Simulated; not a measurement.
The numbers come from plane-wave PAW DFT: r2SCAN, no spin polarisation, 500 eV, 4×4×4 (shifted by 0, 0, 0.5 steps) k points, fermi-dirac occupations (width 0.0113 eV). Nothing was relaxed.

Computed maps in the lattice plane spanned by a (left to right, 5.69 Å, 17 points from zero) and b (bottom to top, 5.44 Å, 16 points from zero), 89° apart, at height 0.254 along c. The fields are smooth PAW ones with compensation charges, not the true ones near nuclei.

Valence density. Digits on a logarithmic scale: 0 up to 0.03 e/Å³, each further digit a factor of 1.6, 9 from 1.3 e/Å³ up:
```
56653100135776554
33321000023455554
33321000245655554
45554201469986443
57997422599997534
79999632599998434
79999632479996424
69999521257764213
46876310023332112
23443100000110001
23332000001222101
56764100024665313
79996300258998535
99997410369999746
99997410369999746
79986310258999645
```

ELF. Ten even steps from '0' (0.00) to '9' (0.83):
```
26763000025763110
00100000000001231
00000000034421231
14664100489983110
58998500699898101
89899710698699302
89679810499998203
79999710168985001
37997400013320000
00111000000000000
00000000000110000
68864100036886101
99998400169999403
98799600389879604
98799500389769603
79997300179998301
```

The cell is Na$_{3}$PaF$_{8}$. Which atoms lie within 0.2 Å of this plane, and where (fractions of a and b)?

F at (0.68, 0.09), F at (0.65, 0.66), F at (0.15, 0.58), F at (0.09, 0.08). The whole cell:
```yaml
crystal:
  lattice:
    - [0.03780, 5.68974, 0.05082]
    - [5.44272, 0.03780, -0.07249]
    - [2.81252, 2.81311, -5.44099]
  atoms:
    - { symbol: Pa, position: [0.96135, 0.98590, 0.01659] }
    - { symbol: Na, position: [0.26017, 0.75076, 0.50131] }
    - { symbol: Na, position: [0.78514, 0.28484, 0.48542] }
    - { symbol: Na, position: [0.54290, 0.52784, 0.98605] }
    - { symbol: F, position: [0.31003, 0.32341, 0.78083] }
    - { symbol: F, position: [0.31694, 0.86528, 0.77772] }
    - { symbol: F, position: [0.91577, 0.92772, 0.70436] }
    - { symbol: F, position: [0.84581, 0.38320, 0.78732] }
    - { symbol: F, position: [0.67870, 0.08846, 0.25383] }
    - { symbol: F, position: [0.64898, 0.65531, 0.22608] }
    - { symbol: F, position: [0.15026, 0.58305, 0.23501] }
    - { symbol: F, position: [0.08848, 0.08474, 0.28795] }
```

Origin: a known structure type with other elements, at an estimated volume, so it need not be a known compound. Caveats: atoms or cell far from equilibrium.

Time and hardware: the run behind this (12 atoms in its input) took 2.5 min of wall time on one thread (processor not recorded). The program was a development build.
